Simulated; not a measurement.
# Structures of Cu2Re: which is lowest?

Plane-wave DFT with scalar-relativistic PAW potentials, cutoff 420 eV, Γ-centred meshes chosen by cell and gap, Gaussian smearing with energies taken to zero width. Every cell was relaxed (cell and atoms) in a run of its own, within the symmetry of its start. Functional: PBE.

Relaxed structures (starts from databases or built by putting these elements on another compound's sites):
A. P4/nmm, 6 atoms in the computed cell, a = 3.291 Å, c = 7.529 Å; sites (symmetry × multiplicity) Cu -4m2 × 2 + 4mm × 2, Re 4mm × 2; start: built
B. P4/mmm, 3 atoms in the computed cell, a = 4.542 Å, c = 2.475 Å; sites (symmetry × multiplicity) Cu mmm. × 2, Re 4/mmm × 1; start: built

**Question.** Rank them by energy. Could pressure change the order?

**Answer.**
```tsv
structure	group	E − E(lowest) (meV/atom)	V (Å³/atom)	gap on mesh (eV)
A	P4/nmm	0.0	13.59	0.00
B	P4/mmm	266	17.02	0.00
```

A is lowest, 266 meV/atom under B. The lowest is also the densest of these, so pressure wouldn't bring one of the others in at first order. Other structures may lie lower than all of these, and vibrations aren't counted.

Spin-orbit coupling is left out, which matters for the bands of heavy elements.

Time and hardware: of two timed runs behind this (PBE cell relaxation; inputs of 3 to 6 atoms), the shorter needed 86 s of wall time and the longer 3.2 min, on one thread of Arm Neoverse V1. Launch command: `dft run input.yaml --threads 1 --pin off --max-ram 2560MiB --backend cpu --events-out ev --progress --plain --runs-dir out`. The hosts were shared with other jobs. The program was a development build.
